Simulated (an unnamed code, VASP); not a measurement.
## Si (silicene): VASP beside the unnamed code

Wanted: the spread between two codes on one cell, functional and k mesh.

Program: the unnamed code. Level of theory: plane waves, with VASP 6.6.1 beside it; band structure at PBE with D3(BJ) and single point at PBE with D3(BJ). Results are calculated unless marked as measured.

## (1) The starting structure

The cell holds 2 atoms: 2 Si. Cell: a = 3.847 Å, b = 3.847 Å, c = 22.000 Å, α = 90.0°, β = 90.0°, γ = 120.0°. Vacuum lies along c.

Structure file:

```cif
data_structure
_symmetry_space_group_name_H-M 'P 1'
_symmetry_Int_Tables_number 1
_cell_length_a 3.8472
_cell_length_b 3.8472
_cell_length_c 22.0000
_cell_angle_alpha 90.000
_cell_angle_beta 90.000
_cell_angle_gamma 120.000
_cell_volume 281.99
loop_
_atom_site_label
_atom_site_type_symbol
_atom_site_fract_x
_atom_site_fract_y
_atom_site_fract_z
_atom_site_occupancy
Si1 Si 0.33333 0.66667 0.48927 1
Si2 Si 0.66667 0.33333 0.51073 1
```

## (2) VASP: band structure, PBE with D3(BJ)

A single point gives forces, pressure and levels at one fixed geometry, so differences don't come from the geometry; what else differs is listed under the comparison.

Lines of VASP's logs that name or quote its potential files are left out.

File INCAR:

```
SYSTEM = Si
PREC = Normal
ENCUT = 350
EDIFF = 1E-06
NELM = 120
ISMEAR = 0
SIGMA = 0.03
LREAL = .FALSE.
ALGO = Fast
GGA = PE
IVDW = 12
NBANDS = 10
LORBIT = 11
LWAVE = .FALSE.
LCHARG = .TRUE.
IDIPOL = 3
LDIPOL = .TRUE.
DIPOL = 0.5 0.5 0.5
LVHAR = .TRUE.
LVACPOTAV = .TRUE.
NEDOS = 1500
LELF = .TRUE.
```

File POSCAR:

```
Si
1.0
    3.8471527448      0.0000000000      0.0000000000
   -1.9235763724      3.3317320092      0.0000000000
    0.0000000000      0.0000000000     22.0000000000
Si
2
Direct
    0.3333333333      0.6666666667      0.4892674048
    0.6666666667      0.3333333333      0.5107325952
```

File KPOINTS:

```
Automatic mesh
0
Gamma
9 9 1
0 0 0
```

File KPOINTS_OPT:

```
Line mode
14
Line-mode
Reciprocal
  0.00000000   0.00000000   0.00000000 GAMMA
  0.50000000   0.00000000   0.00000000 M

  0.50000000   0.00000000   0.00000000 M
  0.33333333   0.33333333   0.00000000 K

  0.33333333   0.33333333   0.00000000 K
  0.00000000   0.00000000   0.00000000 GAMMA
```

The projector-augmented-wave data sets are Si (PBE family, release 64).

Run with:

```bash
> mpirun -np 4 vasp_std
```

Numbers of over 12 decimals in the logs are rounded to 6 here.

Output:

```text
[banner, memory and clock lines left out]
running    4 mpi-ranks, on    1 nodes
 distrk:  each k-point on    4 cores,    1 groups
 distr:  one band on    1 cores,    4 groups

 POSCAR found type information on POSCAR Si
 POSCAR found :  1 types and       2 ions
 LDA part: xc-table for (Slater+PW92), standard interpolation
|                                                                             |
|           W    W    AA    RRRRR   N    N  II  N    N   GGGG   !!!           |
|           W    W   A  A   R    R  NN   N  II  NN   N  G    G  !!!           |
|           W    W  A    A  R    R  N N  N  II  N N  N  G       !!!           |
|           W WW W  AAAAAA  RRRRR   N  N N  II  N  N N  G  GGG   !            |
|           WW  WW  A    A  R   R   N   NN  II  N   NN  G    G                |
|           W    W  A    A  R    R  N    N  II  N    N   GGGG   !!!           |
|                                                                             |
|     The number of bands has been changed from the values supplied in        |
|     The orbitals not found in the WAVECAR file will be initialized with     |
|     random numbers, which is usually adequate. For correlated               |
|     calculations, however, you should redo the groundstate calculation.     |
|     I found NBANDS = 10. Now, NBANDS = 12.                                  |
|                                                                             |

 POSCAR, INCAR and KPOINTS ok, starting setup
 FFT: planning ... GRIDC
 FFT: planning ... GRID_SOFT
 FFT: planning ... GRID
 WAVECAR not read
 entering main loop
       N       E                     dE             d eps       ncg     rms          rms(c)
DAV:   1     0.301219173091E+02    0.30122E+02   -0.18411E+03   288   0.302E+02
DAV:   2    -0.745655120967E+01   -0.37578E+02   -0.35467E+02   440   0.716E+01
DAV:   3    -0.983562048722E+01   -0.23791E+01   -0.23685E+01   380   0.192E+01
DAV:   4    -0.988486879918E+01   -0.49248E-01   -0.49236E-01   380   0.376E+00
DAV:   5    -0.988640848708E+01   -0.15397E-02   -0.15396E-02   456   0.605E-01    0.474E+00
RMM:   6    -0.967234013768E+01    0.21407E+00   -0.94486E-02   340   0.118E+00    0.284E+00
RMM:   7    -0.955999817435E+01    0.11234E+00   -0.28014E-01   394   0.211E+00    0.257E-01
RMM:   8    -0.955781219150E+01    0.21860E-02   -0.15872E-02   384   0.752E-01    0.103E-01
RMM:   9    -0.955771171254E+01    0.10048E-03   -0.51428E-03   420   0.414E-01    0.987E-02
RMM:  10    -0.955783996005E+01   -0.12825E-03   -0.13273E-03   433   0.212E-01    0.136E-01
RMM:  11    -0.955770767045E+01    0.13229E-03   -0.11474E-03   397   0.123E-01    0.366E-02
RMM:  12    -0.955798309543E+01   -0.27542E-03   -0.17850E-04   398   0.653E-02    0.259E-02
RMM:  13    -0.955881162698E+01   -0.82853E-03   -0.20383E-04   427   0.517E-02    0.109E-02
RMM:  14    -0.955893545121E+01   -0.12382E-03   -0.26624E-05   434   0.258E-02    0.754E-03
RMM:  15    -0.955936971442E+01   -0.43426E-03   -0.37303E-05   429   0.212E-02    0.330E-03
RMM:  16    -0.955938002161E+01   -0.10307E-04   -0.29949E-06   387   0.890E-03    0.224E-03
RMM:  17    -0.955944985306E+01   -0.69831E-04   -0.51250E-06   384   0.723E-03    0.159E-03
RMM:  18    -0.955945736254E+01   -0.75095E-05   -0.74927E-07   372   0.350E-03    0.710E-04
RMM:  19    -0.955946200912E+01   -0.46466E-05   -0.22566E-07   341   0.213E-03    0.435E-04
RMM:  20    -0.955946249131E+01   -0.48218E-06   -0.41135E-08   316   0.135E-03
|                                                                             |
|           W    W    AA    RRRRR   N    N  II  N    N   GGGG   !!!           |
|           W    W   A  A   R    R  NN   N  II  NN   N  G    G  !!!           |
|           W    W  A    A  R    R  N N  N  II  N N  N  G       !!!           |
|           W WW W  AAAAAA  RRRRR   N  N N  II  N  N N  G  GGG   !            |
|           WW  WW  A    A  R   R   N   NN  II  N   NN  G    G                |
|           W    W  A    A  R    R  N    N  II  N    N   GGGG   !!!           |
|                                                                             |
|     Did not find any points to average over, which means that no vacuum     |
|     field-free region was found. Please increase the size of  your cell     |
|     in the dimension of the dipole correction to obtain accurate            |
|     workfunction values.                                                    |
|                                                                             |

   1 F= -.99409398E+01 E0= -.99405219E+01  d E =-.835836E-03
 Start KPOINTS_OPT (optional k-point list driver)
k-point batch [1-12\42]
       N       E                     dE             ncg
DAV:   1    -0.352217475177E+03   -0.12573E+04      288
DAV:   2    -0.711434639195E+03   -0.35922E+03      452
DAV:   3    -0.740684523305E+03   -0.29250E+02      372
DAV:   4    -0.741187190695E+03   -0.50267E+00      388
DAV:   5    -0.741203723941E+03   -0.16533E-01      444
DAV:   6    -0.741203889345E+03   -0.16540E-03      392
DAV:   7    -0.741203899109E+03   -0.97646E-05      480
DAV:   8    -0.741203899467E+03   -0.35778E-06      320
[...]
k-point batch [37-42\42]
       N       E                     dE             ncg
DAV:   1     0.770530827873E+03   -0.32862E+03      144
DAV:   2     0.618017906957E+03   -0.15251E+03      192
DAV:   3     0.600860312860E+03   -0.17158E+02      180
DAV:   4     0.600386000315E+03   -0.47431E+00      212
DAV:   5     0.600375919456E+03   -0.10081E-01      204
DAV:   6     0.600375786436E+03   -0.13302E-03      176
DAV:   7     0.600375770143E+03   -0.16293E-04      236
DAV:   8     0.600375769927E+03   -0.21614E-06      140
```

From OUTCAR (step 2):

```text
ion  position               nearest neighbor table
   1  0.333  0.667  0.489-   2 2.27   2 2.27   2 2.27
   2  0.667  0.333  0.511-   1 2.27   1 2.27   1 2.27

  LATTYP: Found a hexagonal cell.
 ALAT       =     3.8471527448
 C/A-ratio  =     5.7185148237

 Subroutine GETGRP returns: Found 12 space group operations
 (whereof 12 operations were pure point group operations)

The static configuration has the point symmetry D_3d.

 Found     12 irreducible k-points:

   k-points           NKPTS =     12   k-points in BZ     NKDIM =     12   number of bands    NBANDS=     12

   dimension x,y,z NGX =    18 NGY =   18 NGZ =  108
   dimension x,y,z NGXF=    36 NGYF=   36 NGZF=  216

   ENCUT  =  350.0 eV  25.72 Ry    5.07 a.u.   5.87  5.87 33.56*2*pi/ulx,y,z

   NELECT =       8.0000    total number of electrons

 k-points in reciprocal lattice and weights: Automatic mesh
   0.00000000  0.00000000  0.00000000       0.012
   0.11111111 -0.00000000  0.00000000       0.074
   0.22222222  0.00000000  0.00000000       0.074
   0.33333333  0.00000000  0.00000000       0.074
   0.44444444  0.00000000  0.00000000       0.074
   0.11111111  0.11111111  0.00000000       0.074
   0.22222222  0.11111111  0.00000000       0.148
   0.33333333  0.11111111  0.00000000       0.148
   0.44444444  0.11111111  0.00000000       0.074
   0.22222222  0.22222222  0.00000000       0.074
   0.33333333  0.22222222  0.00000000       0.148
   0.33333333  0.33333333  0.00000000       0.025

 dipolmoment           0.000000      0.000000      0.000000 electrons x Angstroem

 average (electrostatic) potential at core
       1 -92.4985       2 -92.4985

 E-fermi :  -3.0784

 k-point     1 :       0.0000    0.0000    0.0000
  band No.  band energies     occupation
      1     -14.1837      2.00000
      2      -6.2825      2.00000
      3      -4.2669      2.00000
      4      -4.2669      2.00000
      5      -1.0206      0.00000
      6      -0.5532      0.00000
      7      -0.0333      0.00000
      8      -0.0333      0.00000
      9       1.2641      0.00000
    ...

 k-point     2 :       0.1111   -0.0000    0.0000
  band No.  band energies     occupation
      1     -14.0382      2.00000
      2      -6.1942      2.00000
      3      -5.2223      2.00000
      4      -4.5137      2.00000
      5      -0.6521      0.00000
      6      -0.4548      0.00000
      7       0.3486      0.00000
      8       0.4924      0.00000
      9       1.4272      0.00000
    ...

 k-point     3 :       0.2222    0.0000    0.0000
  band No.  band energies     occupation
      1     -13.6077      2.00000
      2      -7.0937      2.00000
      3      -5.6214      2.00000
      4      -4.9970      2.00000
      5      -1.1832      0.00000
      6      -0.3580      0.00000
      7       1.4073      0.00000
      8       1.7869      0.00000
      9       1.9206      0.00000
    ...

 Edisp (eV)   -0.38148

  Total      -0.00608    -0.00608    -0.01592     0.00000     0.00000     0.00000
  in kB      -0.03453    -0.03453    -0.09046     0.00000     0.00000     0.00000
  external pressure =       -0.05 kB  Pullay stress =        0.00 kB

  energy-cutoff  :      350.00
  volume of cell :      281.99
      direct lattice vectors                 reciprocal lattice vectors
     3.847152745  0.000000000  0.000000000     0.259932492  0.150072094  0.000000000
    -1.923576372  3.331732009  0.000000000     0.000000000  0.300144188  0.000000000
     0.000000000  0.000000000 22.000000000     0.000000000  0.000000000  0.045454545

 POSITION                                       TOTAL-FORCE (eV/Angst)
 -----------------------------------------------------------------------------------
     -0.00000      2.22115     10.76388         0.000000     -0.000000      0.003165
      1.92358      1.11058     11.23612        -0.000000      0.000000     -0.003165
 -----------------------------------------------------------------------------------
    total drift:                               -0.000000     -0.000000      0.000000

  FREE ENERGIE OF THE ION-ELECTRON SYSTEM (eV)
  ---------------------------------------------------
  free  energy   TOTEN  =        -9.9409398369 eV

  energy  without entropy=       -9.9401040005  energy(sigma->0) =       -9.94052192

 vacuum level on the upper side and lower side of the slab         1.514         1.514

 total charge
# of ion       s       p       d       tot
------------------------------------------
    1        0.779   0.907   0.000   1.686
    2        0.779   0.907   0.000   1.686
--------------------------------------------------
tot          1.557   1.814   0.000   3.372

[... 3 further parts left out ...]
```

Dispersion corrections of this kind ignore metallic screening and tend to overbind metals.

## (3) the unnamed code: band structure, PBE with D3(BJ)

The unnamed code runs on its default PAW (the set named soft_2) files.

The same cell, functional, mesh and smearing now go to the unnamed code, which takes its cutoff from its data sets.

File input.yaml:

```yaml
crystal:
  lattice:
    - [3.8471527448, 0.0, 0.0]
    - [-1.9235763724, 3.3317320092, 0.0]
    - [0.0, 0.0, 22.0]
  atoms:
    - { symbol: Si, position: [0.3333333333, 0.6666666667, 0.4892674048] }
    - { symbol: Si, position: [0.6666666667, 0.3333333333, 0.5107325952] }
hamiltonian:
  xc: pbe
  pseudopotentials: { kind: paw }
  dispersion: d3bj
kpoints:
  mp_grid: { grid: [9, 9, 1] }
  band_path:
    path:
      - [0.0, 0.0, 0.0]
      - [0.03846, 0.0, 0.0]
      - [0.07692, 0.0, 0.0]
      - [0.15385, 0.0, 0.0]
      - [0.19231, 0.0, 0.0]
      - [0.26923, 0.0, 0.0]
      - [0.30769, 0.0, 0.0]
      - [0.34615, 0.0, 0.0]
      - [0.42308, 0.0, 0.0]
      - [0.46154, 0.0, 0.0]
      - [0.5, 0.0, 0.0]
      - [0.48718, 0.02564, 0.0]
      - [0.47436, 0.05128, 0.0]
      - [0.44872, 0.10256, 0.0]
      - [0.4359, 0.12821, 0.0]
      - [0.41026, 0.17949, 0.0]
      - [0.39744, 0.20513, 0.0]
      - [0.37179, 0.25641, 0.0]
      - [0.35897, 0.28205, 0.0]
      - [0.34615, 0.30769, 0.0]
      - [0.33333, 0.33333, 0.0]
      - [0.30769, 0.30769, 0.0]
      - [0.25641, 0.25641, 0.0]
      - [0.23077, 0.23077, 0.0]
      - [0.20513, 0.20513, 0.0]
      - [0.15385, 0.15385, 0.0]
      - [0.12821, 0.12821, 0.0]
      - [0.07692, 0.07692, 0.0]
      - [0.05128, 0.05128, 0.0]
      - [0.0, 0.0, 0.0]
    npoints: 1
scf:
  occupations: { method: gaussian, width: 0.03 }
  n_extra_bands: 7
efield:
  axis: 3
  dipole_correction: true
  ramp_width: 0.04
output:
  forces: true
  eigenvalues: true
```

Run with:

```bash
> dft run input.yaml --threads 2 --pin off --max-ram 4608MiB --backend cpu --events-out ev --progress --plain --runs-dir out
```

Output:

```text
scf.n_extra_bands = 7 over 4 filled bands (N_el = 8.0): the run solves 11 bands
Engine: dft, aarch64-unknown-linux-gnu
Pseudopotentials: kind: paw
Pseudopotential: Si, paw, valence charge 4, recommended cutoff 420 eV (normal), Si.paw
Functional definition: PBE
  parameter kappa = 0.804
  parameter beta = 0.066725
  exchange = pbe_x(kappa = kappa, mu = beta*pi^2/3)
  correlation = pbe_c(beta = beta)
Crystal: 2 atoms, lattice volume = 281.989 Å³
Basis set: ecut = 420 eV, 5485 PW (Γ), exchange–correlation on 54×54×300 points (8 copies of the dense FFT grid, shifted against one another)
Bands: 11, of which v1, the nominal top of the filled ones, is band 4 counted from 1 (3 counted from 0)
Symmetry: 6 space group operations
k-points: 12 of 81 (time reversal used)
Non-local potential: Si, projectors of the file, l = 0: 2, l = 1: 2, l = 2: 2
PAW form: soft (Blöchl's): semilocal exchange-correlation on the pseudo side does not see the compensation charge
PAW one-centre angular grid: Si, 110 points (default); XC on 64 Gauss nodes
Initial density: superposition of atomic densities (neutral atoms: chi_scale 0, normalization atom), corrected by the library's trained network
Initial wavefunctions: pseudopotential atomic-orbital guess
Functional: x = pbe(κ = 0.804, μ = 0.219515), c = pbe(β = 0.066725)
SCF iter   1: F=—  HF=-1270.709028 eV  |F-HF|=—  |Δ(HF+E_count)|=         —  Δρ=6.23e-4  dr2=1.64e-3  ethr=1.77e-3  p=0.000 e·Å  D=9.52e-15 V/Å  ΔV_dip=-0.00 eV  dr2_dipole=2.28e-9  V_vac-E_F(+/−)=4.67/4.67 eV  ⟨swp⟩=8.4  Hψ=1248  notcnv=0
efield: sawtooth ramp at fractional position 0.9800 (placed from the atoms, in the widest stretch of the axis that holds none; the zero of the levels goes with the place), width 0.0400; the density the first Hamiltonian is built on has a dipole p = 0.000 e·Å; the dipole correction subtracts the counter field D = 9.52e-15 V/Å, which shifts the + side's vacuum level by -0.00 eV against the − side's; the planar-averaged density in the ramp window peaks in size at 3.7e-7 e/Å³
preconditioner: auto → LDOS  [metal: Δε(μ)=0.000 eV  Ē_g=9.590 eV  σ=0.030 eV  W_gap=0.00  n_scr=10 (ndim 8)  ℏωp=6.3 eV  f_vac=0.759  D(μ)=1.86/eV (n_scr^D=6)  β→1.0]
SCF iter   2: F=—  HF=-1270.713855 eV  |F-HF|=—  |Δ(HF+E_count)|=   4.83e-3  Δρ=1.31e-4  dr2=3.31e-5  ethr=2.05e-5  p=0.000 e·Å  D=7.16e-6 V/Å  ΔV_dip=-0.00 eV  dr2_dipole=5.47e-9  V_vac-E_F(+/−)=4.60/4.60 eV  ⟨swp⟩=3.7  Hψ=363  notcnv=0  defer=27
SCF iter   3: F=—  HF=-1270.713952 eV  |F-HF|=—  |Δ(HF+E_count)|=   9.69e-5  Δρ=2.74e-5  dr2=2.16e-6  ethr=4.14e-7  p=-0.000 e·Å  D=-1.64e-6 V/Å  ΔV_dip=0.00 eV  dr2_dipole=1.51e-9  V_vac-E_F(+/−)=4.59/4.59 eV  ⟨swp⟩=2.2  Hψ=188  notcnv=0  defer=27
SCF iter   4: F=—  HF=-1270.713957 eV  |F-HF|=—  |Δ(HF+E_count)|=   5.26e-6  Δρ=5.78e-6  dr2=3.05e-7  ethr=2.70e-8  p=0.000 e·Å  D=2.02e-6 V/Å  ΔV_dip=-0.00 eV  dr2_dipole=4.09e-10  V_vac-E_F(+/−)=4.59/4.59 eV  ⟨swp⟩=2.9  Hψ=176  notcnv=0  defer=27
iter 5 did not close the SCF: its close was put off for the readings that it lacked (scf_convergence_deferred on its scf_iter line)
SCF iter   5: F=-1270.713957 eV  HF=-1270.713957 eV  |F-HF|=4.01e-8  |Δ(HF+E_count)|=   4.31e-8  Δρ=2.49e-6  dr2=2.55e-8  ethr=3.81e-9  p=-0.000 e·Å  D=-5.81e-7 V/Å  ΔV_dip=0.00 eV  dr2_dipole=7.08e-11  V_vac-E_F(+/−)=4.59/4.59 eV  ⟨swp⟩=2.5  Hψ=159  notcnv=0  defer=27
SCF iter   6: F=-1270.713957 eV  HF=-1270.713957 eV  |F-HF|=5.68e-9  |Δ(HF+E_count)|=   3.68e-8  Δρ=4.70e-7  dr2=1.50e-9  ethr=3.19e-10  p=0.000 e·Å  D=3.63e-7 V/Å  ΔV_dip=-0.00 eV  dr2_dipole=1.30e-11  V_vac-E_F(+/−)=4.59/4.59 eV  ⟨swp⟩=10.4  Hψ=773  notcnv=0
SCF 1 converged in 6 iterations: F = -1270.713957 eV  dr2 = 1.50e-9
  greatest PAW one-centre occupation: 0.652 electrons in one spin orbital (limit 2), on the Si atom at site 0 (counted from 0), in its partial waves of l = 0
NSCF: frozen V_eff on 30 k-points
efield: sawtooth ramp at fractional position 0.9800 (kept from the solve that this one continues, or follows in the run), width 0.0400; the density the first Hamiltonian is built on has a dipole p = 0.000 e·Å; the dipole correction subtracts the counter field D = 3.63e-7 V/Å, which shifts the + side's vacuum level by -0.00 eV against the − side's; the planar-averaged density in the ramp window peaks in size at 1.7e-8 e/Å³
SCF converged after 6 iterations
Free energy (F): -1270.713957 eV
Harris-Foulkes:  -1270.713957 eV  (|F-HF|=5.68e-9)
Internal energy: -1270.713121 eV  (E = F + TS)
E sigma→0 (E₀):  -1270.713539 eV
Entropy (-TS):   -0.000836 eV (-0.418 meV/atom)
Fermi energy:    -3.018784 eV
Dipole field:    D = -0.000004 V/Å  (p = -0.000006 e·Å, saw-weighted, corrected)
Work function:   Φ+ = 4.5898 eV   Φ− = 4.5897 eV
Levels:          The Fermi level and band energies are counted from a zero that moves with the ramp; work functions are not
--- Per-component energies (eV) ---
  E_band       = -63.604244
  E_kinetic    = 77.974815
  E_local      = -1384.196773  (includes V_loc(G=0)·N_el)
  E_nonlocal   = 52.461288
  E_hartree    = 642.950863
  E_xc         = -108.634171
  E_vxc        = -91.009129  (∫ρ·V_xc dr)
  E_paw        = -1025.358366  (= ΣΔE_a)
  E_vpaw       = -4.735289  (= ΣTr[D̂ρ^β])
  E_aug_tail   = 0.000013  (compensation charges beyond the density's cutoff)
  E_efield     = 0.000000  (sawtooth field / dipole correction)
  E_vefield    = 0.000000  (∫n·V_field dr)
  E_ewald      = 474.470714
  E_disp       = -0.381504  (pairwise vdW)
  E_smearing   = -0.000836  (= −TS)
  E_closure    = 0.000000  (closes the sum)
  Σ components = -1270.713957   (vs F -1270.713957, Δ=0.00e0)
--- Forces (eV/Å), atoms counted from 1 ---
  atom   1  Si    -0.00000000     0.00000000    -0.00246396
  atom   2  Si     0.00000000    -0.00000000     0.00247770
  max |Σ_I F_I| component: 1.37e-5 eV/Å
--- Band table (eV; the first three rows and the last of 12) ---
  k-point 0: bands = [-14.1334, -6.2219, -4.2139, -4.2139, -0.9753, -0.4960, 0.0164, 0.0164, ... 3 higher]
  k-point 1: bands = [-13.9879, -6.1332, -5.1712, -4.4609, -0.6036, -0.3977, 0.3972, 0.5420, ... 3 higher]
  k-point 2: bands = [-13.5573, -7.0403, -5.5634, -4.9445, -1.1325, -0.2998, 1.4611, 1.8362, ... 3 higher]
  k-point 11: bands = [-10.8388, -10.8388, -7.4917, -3.0188, -3.0188, 0.9710, 2.7036, 3.1939, ... 3 higher]
```

Elapsed: 4.2 s, on 2 threads of Arm Neoverse V2, shared host; peak memory 0.42 GiB.

(Continued in part 2 of 2.)

[Lines on the potential files, build, host, timing and source positions are cut from VASP's logs without a mark.]

[Logs are printed without paths, hosts, clocks, repeated set-up lines and the standing remarks that a program may print on its own settings, such as how far it seeks lower states.]

[Hosts, paths, dates, database ids (printed as entryN), source tags and the programs' standing remarks are cut or masked in the printed files.]
